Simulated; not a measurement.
An input:

```yaml
crystal:
  lattice:
    - [-2.9216355693, 3.3242823325, 1.3215536592]
    - [3.3242823325, -2.9216355693, 1.3215536592]
    - [1.9111009344, 1.9111009344, -0.5841053748]
  atoms:
    - { symbol: Au, position: [0.0074437139, 0.9925562861, 0.0] }
    - { symbol: Au, position: [0.7425562861, 0.2574437139, 0.5] }
hamiltonian:
  xc: pbe
  pseudopotentials:
    kind: paw
    paw:
      Au: "pseudopotentials/Au.paw"
basis:
  ecutwfc: 420
  fft_grid_basis: typed
kpoints:
  mp_grid: { grid: [13, 13, 12], shift: [0, 0, 0] }
magnetization:
  spin_polarized: false
scf:
  occupations: { method: fermi_dirac, width: 0.1 }
  lower_state_search: "off"
output:
  stress: true
```

Output

```
Engine: dft, x86_64-unknown-linux-gnu
Pseudopotentials: kind: paw
Pseudopotential: Au, paw, valence charge 19, recommended cutoff 420 eV (normal) 
Functional definition: PBE
  parameter kappa = 0.804
  parameter beta = 0.06672455060314922
  exchange = pbe_x(kappa = kappa, mu = beta*pi^2/3)
  correlation = pbe_c(beta = beta)
Crystal: 2 atoms, lattice volume = 33.019 Å³
Basis set: ecut = 420 eV, 651 PW (Γ)
Bands: 23, of which v1, the nominal top of the filled ones, is band 19 counted from 1 (18 counted from 0)
Symmetry: 4 space group operations
Space group: C2/c (ITA 15), of the structure as read, at distance tolerance 3.2e-5 Å
k-points: 553 of 2028
Non-local potential: Au, projectors of the file, l = 0: 3, l = 1: 2, l = 2: 2, l = 3: 1
PAW form: soft (Blöchl's): semilocal exchange-correlation on the pseudo side does not see the compensation charge
PAW one-centre angular grid: Au, 590 points (default); XC on 64 Gauss nodes
Initial density: superposition of atomic densities (neutral atoms: chi_scale 0, normalization atom), corrected by the library's trained network
Initial wavefunctions: pseudopotential atomic-orbital guess
Functional: x = pbe(κ = 0.804, μ = 0.2195149727645171), c = pbe(β = 0.06672455060314922)
SCF iter   1: F=—  HF=-26298.270504 eV  |F-HF|=—  |Δ(HF+E_count)|=         —  Δρ=2.62e-3  dr2=9.58e-4  ethr=1.77e-3  ⟨swp⟩=4.6  Hψ=47756  notcnv=0
SCF iter   2: F=—  HF=-26298.271806 eV  |F-HF|=—  |Δ(HF+E_count)|=   1.30e-3  Δρ=1.48e-3  dr2=3.09e-4  ethr=2.52e-6  ⟨swp⟩=2.0  Hψ=23291  notcnv=0
SCF iter   3: F=—  HF=-26298.272013 eV  |F-HF|=—  |Δ(HF+E_count)|=   2.07e-4  Δρ=1.94e-4  dr2=7.32e-6  ethr=8.13e-7  ⟨swp⟩=2.0  Hψ=18753  notcnv=0
SCF iter   4: F=—  HF=-26298.272015 eV  |F-HF|=—  |Δ(HF+E_count)|=   1.87e-6  Δρ=3.65e-5  dr2=3.27e-7  ethr=1.93e-8  ⟨swp⟩=2.0  Hψ=17999  notcnv=0
iter 5 did not close the SCF: its close was put off for the readings that it lacked (scf_convergence_deferred on its scf_iter line)
SCF iter   5: F=-26298.272015 eV  HF=-26298.272015 eV  |F-HF|=4.44e-10  |Δ(HF+E_count)|=   1.09e-7  Δρ=8.77e-6  dr2=2.10e-8  ethr=8.60e-10  ⟨swp⟩=2.5  Hψ=21556  notcnv=0
SCF iter   6: F=-26298.272015 eV  HF=-26298.272015 eV  |F-HF|=1.16e-10  |Δ(HF+E_count)|=   3.69e-9  Δρ=1.95e-6  dr2=9.75e-10  ethr=5.51e-11  ⟨swp⟩=2.0  Hψ=39482  notcnv=0
SCF 1 converged in 6 iterations: F = -26298.272015 eV  dr2 = 9.75e-10
SCF converged after 6 iterations
Free energy (F): -26298.272015 eV
Harris-Foulkes:  -26298.272015 eV  (|F-HF|=1.16e-10)
Internal energy: -26298.254734 eV  (E = F + TS)
E sigma→0 (E₀):  -26298.263374 eV
Entropy (-TS):   -0.017281 eV (-8.641 meV/atom)
Fermi energy:    21.478130 eV
--- Per-component energies (eV) ---
  E_band       = -388.422331
  E_kinetic    = 1214.084611
  E_local      = -3398.231663  (includes V_loc(G=0)·N_el)
  E_nonlocal   = 147.732168
  E_hartree    = 1462.098101
  E_xc         = -458.091405
  E_vxc        = -553.329970  (∫ρ·V_xc dr)
  E_paw        = -19413.332237  (= ΣΔE_a)
  E_vpaw       = -722.876609  (= ΣTr[D̂ρ^β])
  E_aug_tail   = 0.002806  (compensation charges beyond the density's cutoff)
  E_ewald      = -5852.517115
  E_smearing   = -0.017281  (= −TS)
  E_closure    = 0.000000  (closes the sum)
  Σ components = -26298.272015   (vs F -26298.272015, Δ=0.00e0)
--- Stress (GPa, compression-positive) ---
       24.073470      -1.458160       0.091232
       -1.458160      24.073470       0.091232
        0.091232       0.091232      23.202683
  P = ⅓ Tr σ = 23.7832 GPa (237.832 kbar)
```

Launched by

```sh
dft run input.yaml --threads 1 --pin off --max-ram 3584MiB --backend cpu --events-out ev --progress --plain --runs-dir out
```

On 1 thread of Intel(R) Xeon(R) Platinum 8259CL CPU @ 2.50GHz (Skylake/Cascade Lake) (shared host) this took about 24 s of wall time and 24 s of CPU time.
